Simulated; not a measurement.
A plane-wave DFT run (scalar-relativistic PAW potentials unless the input names others): input and command.

```yaml
crystal:
  lattice:
    - [2.6358484956, 0.0, 0.0]
    - [-1.3179242478, 2.2827117577, 0.0]
    - [0.0, 0.0, 15.2911223275]
  atoms:
    - { symbol: Zn, position: [0.0, 0.0, 0.0006894745] }
    - { symbol: Zn, position: [0.3333333333, 0.6666666667, 0.1666666667] }
    - { symbol: Zn, position: [0.0, 0.0, 0.3326438589] }
    - { symbol: Zn, position: [0.3333333333, 0.6666666667, 0.499772837] }
    - { symbol: Zn, position: [0.6666666667, 0.3333333333, 0.6666666667] }
    - { symbol: Zn, position: [0.3333333333, 0.6666666667, 0.8335604963] }
basis:
  ecutwfc: 420
kpoints:
  mp_grid: { grid: [18, 18, 4] }
hamiltonian:
  xc: pbe
scf:
  occupations: { method: gaussian, width: 0.1 }
  convergence: { dr2_threshold: 1.0e-14 }
  max_iter: 80
output:
  forces: true
  eigenvalues: true
  stress: true
```

```bash
dft run input.yaml --threads 1 --pin off --max-ram 2560MiB --backend cpu --events-out ev --progress --plain --runs-dir out
```

Abridged log:
```
Basis set: ecut = 420 eV, 1833 PW (Γ), exchange–correlation on 36×36×216 points (8 copies of the dense FFT grid, shifted against one another)
Bands: 44, of which v1, the nominal top of the filled ones, is band 36 counted from 1 (35 counted from 0)
Symmetry: 12 space group operations
k-points: 111 of 1296 (time reversal used)
SCF iter   1: F=—  HF=-19914.168194 eV  |F-HF|=—  |Δ(HF+E_count)|=         —  Δρ=1.03e-3  dr2=1.03e-3  ethr=1.77e-3  ⟨swp⟩=9.3  Hψ=22133  notcnv=0  defer=74
SCF iter   2: F=—  HF=-19914.169215 eV  |F-HF|=—  |Δ(HF+E_count)|=   1.02e-3  Δρ=6.73e-4  dr2=5.32e-4  ethr=1.43e-6  ⟨swp⟩=2.5  Hψ=10001  notcnv=0  defer=82
SCF iter   3: F=—  HF=-19914.169358 eV  |F-HF|=—  |Δ(HF+E_count)|=   1.43e-4  Δρ=6.30e-4  dr2=2.59e-4  ethr=7.38e-7  ⟨swp⟩=2.0  Hψ=8597  notcnv=0  defer=82
SCF iter   4: F=—  HF=-19914.169234 eV  |F-HF|=—  |Δ(HF+E_count)|=   1.24e-4  Δρ=1.56e-4  dr2=2.52e-5  ethr=3.60e-7  ⟨swp⟩=2.0  Hψ=8045  notcnv=0  defer=82
SCF iter   5: F=—  HF=-19914.169225 eV  |F-HF|=—  |Δ(HF+E_count)|=   9.29e-6  Δρ=3.43e-5  dr2=5.30e-6  ethr=3.51e-8  ⟨swp⟩=2.1  Hψ=8078  notcnv=0  defer=82
SCF iter   6: F=—  HF=-19914.169227 eV  |F-HF|=—  |Δ(HF+E_count)|=   2.08e-6  Δρ=4.74e-5  dr2=2.35e-6  ethr=7.36e-9  ⟨swp⟩=2.0  Hψ=8116  notcnv=0  defer=82
SCF iter   7: F=—  HF=-19914.169226 eV  |F-HF|=—  |Δ(HF+E_count)|=   8.72e-7  Δρ=2.18e-5  dr2=8.84e-7  ethr=3.27e-9  ⟨swp⟩=2.0  Hψ=8488  notcnv=0  defer=82
SCF iter   8: F=—  HF=-19914.169226 eV  |F-HF|=—  |Δ(HF+E_count)|=   3.29e-8  Δρ=1.16e-5  dr2=1.47e-7  ethr=1.23e-9  ⟨swp⟩=1.1  Hψ=4610  notcnv=0  defer=82
   ...
SCF iter  11: F=—  HF=-19914.169226 eV  |F-HF|=—  |Δ(HF+E_count)|=   1.75e-9  Δρ=4.46e-7  dr2=3.26e-10  ethr=8.06e-12  ⟨swp⟩=2.0  Hψ=8022  notcnv=0  defer=82
SCF iter  12: F=—  HF=-19914.169226 eV  |F-HF|=—  |Δ(HF+E_count)|=  6.91e-11  Δρ=1.10e-7  dr2=2.98e-11  ethr=4.53e-13 (applied; sched 1.00e-12)  ⟨swp⟩=2.1  Hψ=8472  notcnv=0  defer=96
SCF iter  13: F=—  HF=-19914.169226 eV  |F-HF|=—  |Δ(HF+E_count)|=    0.00e0  Δρ=4.96e-8  dr2=4.94e-12  ethr=4.13e-14 (applied; sched 1.00e-12)  ⟨swp⟩=2.7  Hψ=8478  notcnv=0  defer=136
SCF iter  14: F=—  HF=-19914.169226 eV  |F-HF|=—  |Δ(HF+E_count)|=  3.64e-12  Δρ=7.01e-8  dr2=3.42e-12  ethr=6.86e-15 (applied; sched 1.00e-12)  ⟨swp⟩=2.0  Hψ=8556  notcnv=0  defer=255
SCF iter  15: F=—  HF=-19914.169226 eV  |F-HF|=—  |Δ(HF+E_count)|=    0.00e0  Δρ=1.11e-8  dr2=2.28e-13  ethr=4.74e-15 (applied; sched 1.00e-12)  ⟨swp⟩=2.0  Hψ=8471  notcnv=0  defer=283
SCF iter  16: F=—  HF=-19914.169226 eV  |F-HF|=—  |Δ(HF+E_count)|=  3.64e-12  Δρ=9.19e-9  dr2=5.54e-14  ethr=3.17e-16 (applied; sched 1.00e-12)  ⟨swp⟩=2.0  Hψ=8467  notcnv=0  defer=285
SCF iter  17: F=—  HF=-19914.169226 eV  |F-HF|=—  |Δ(HF+E_count)|=    0.00e0  Δρ=2.95e-9  dr2=1.31e-14  ethr=7.70e-17 (applied; sched 1.00e-12)  ⟨swp⟩=2.0  Hψ=8515  notcnv=0  defer=285
SCF iter  18: F=-19914.169226 eV  HF=-19914.169226 eV  |F-HF|=0.00e0  |Δ(HF+E_count)|=    0.00e0  Δρ=1.37e-9  dr2=3.85e-15  ethr=1.00e-12  ⟨swp⟩=8.8  Hψ=21999  notcnv=0
SCF 1 converged in 18 iterations: F = -19914.169226 eV  dr2 = 3.85e-15
SCF converged after 18 iterations
Free energy (F): -19914.169226 eV
Harris-Foulkes:  -19914.169226 eV  (|F-HF|=0.00e0)
Internal energy: -19914.164947 eV  (E = F + TS)
E sigma→0 (E₀):  -19914.167087 eV
Entropy (-TS):   -0.004279 eV (-0.713 meV/atom)
Fermi energy:    10.865423 eV
--- Forces (eV/Å), atoms counted from 1 ---
  atom   1  Zn     0.00000000     0.00000000     0.00462893
  atom   2  Zn     0.00000000     0.00000000     0.00000000
  atom   3  Zn     0.00000000     0.00000000    -0.00462893
  atom   4  Zn     0.00000000     0.00000000     0.00011908
  atom   5  Zn     0.00000000     0.00000000     0.00000000
  atom   6  Zn     0.00000000     0.00000000    -0.00011908
--- Stress (GPa, compression-positive) ---
        0.025777       0.000000       0.000000
        0.000000       0.025777       0.000000
        0.000000       0.000000       0.015052
  P = ⅓ Tr σ = 0.0222 GPa (0.222 kbar)
```

One setting here is needlessly strict: a threshold far tighter than needed (scf.convergence.dr2_threshold: not typed → 1e-14). It leaves the result as it was and can only cost iterations: the run converged in 18 SCF iterations with an energy at zero smearing within 0.01 meV/atom of the reference's, pressure 0.02 GPa, largest force 0.005 eV/Å, no gap on the mesh. A reference run on usual settings, whose relaxation ended at this geometry, converged, and the end of its own relaxation has pressure 0.02 GPa, largest force 0.005 eV/Å, no gap on the mesh.

It took 23 s on 1 thread of AMD EPYC 9R45 (Zen 5) (shared host), peak memory 0.6 GiB.